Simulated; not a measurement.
All numbers below come from DFT PBE, scalar-relativistic, plane waves, PAW. All cells share a 420 eV cutoff and Γ-centred k meshes spaced at most about 0.3 Å⁻¹ (about 0.25 or finer for metals, 2π included). No spin polarisation in the final relaxations.

Each of these unrelaxed guesses is relaxed in cell and atoms within its symmetry. A guess keeps its type if space group and coordination stay and the shape of the cell changes little (axis ratios within about 15 %, angles within 6°); the volume may change.

1. Mg3SeS2

Space group P6/mmm (No. 191). a = 5.691 Å, b = 5.691 Å, c = 5.132 Å, α = 90.00°, β = 90.00°, γ = 120.00°
| atom | site | symmetry | x | y | z |
| --- | --- | --- | --- | --- | --- |
| Mg | 2c | -6m2 | 0.3333 | 0.6667 | 0.0000 |
| Mg | 1b | 6/mmm | 0.0000 | 0.0000 | 0.5000 |
| Se | 1a | 6/mmm | 0.0000 | 0.0000 | 0.0000 |
| S | 2d | -6m2 | 0.3333 | 0.6667 | 0.5000 |

2. BeCd4Te

Space group F-43m (No. 216). a = 8.302 Å, b = 8.302 Å, c = 8.302 Å, α = 90.00°, β = 90.00°, γ = 90.00°
```tsv
atom	site	symmetry	x	y	z
Be	4c	-43m	0.2500	0.2500	0.2500
Cd	16e	.3m	0.8751	0.3751	0.1249
Te	4a	-43m	0.0000	0.0000	0.0000
```

3. Be2CdTe3

Space group P-6m2 (No. 187). a = 4.321 Å, b = 4.321 Å, c = 9.305 Å, α = 90.00°, β = 90.00°, γ = 120.00°
```json
{"atom": "Be", "site": "2h", "symmetry": "3m.", "x": "0.3333", "y": "0.6667", "z": "0.2423"}
{"atom": "Cd", "site": "1a", "symmetry": "-6m2", "x": "0.0000", "y": "0.0000", "z": "0.0000"}
{"atom": "Te", "site": "1b", "symmetry": "-6m2", "x": "0.0000", "y": "0.0000", "z": "0.5000"}
{"atom": "Te", "site": "1e", "symmetry": "-6m2", "x": "0.6667", "y": "0.3333", "z": "0.0000"}
{"atom": "Te", "site": "1f", "symmetry": "-6m2", "x": "0.6667", "y": "0.3333", "z": "0.5000"}
```

Problem. Which keep their type?

Solution. Guesses 1 and 2 keep their type.

```tsv
guess	kept	start group	end group	V start (Å³/atom)	V end	b/a and c/a, end over start	nearest neighbours start	nearest neighbours end
1	yes	P6/mmm	P6/mmm	24.0	20.4	1.00, 1.03	Mg 2, S 2, Se 2	Mg 2, S 2, Se 2
2	yes	F-43m	F-43m	23.8	23.9	1.00, 1.00	Be 16, Cd 6, Te 16	Be 16, Cd 6, Te 16
3	no	P-6m2	P-6m2	25.1	24.9	1.00, 0.58	Be 12, Cd 3, Te 3	Be 1, Cd 5, Te 5/11
```

Neighbours count within 15 % of an atom's shortest distance; end groups are read at 0.02 Å (0.05 Å in metals).

Spin–orbit coupling, which can matter for Te, is left out. Cells relaxed within their symmetry can be saddle points.

In counts of neighbours, a slash parts the counts of unlike sites.

Time and hardware: 3 of the runs behind this (PBE cell relaxation; inputs of 6 atoms) took 2.5 to 7.3 min of wall time each, on one thread of Arm Neoverse V2 or Intel Xeon at 2.5 GHz (Skylake/Cascade Lake). Launch command: `dft run input.yaml --threads 1 --pin off --max-ram 2560MiB --backend cpu --events-out ev --progress --plain --runs-dir out`. The hosts were shared, and the program was a development build.
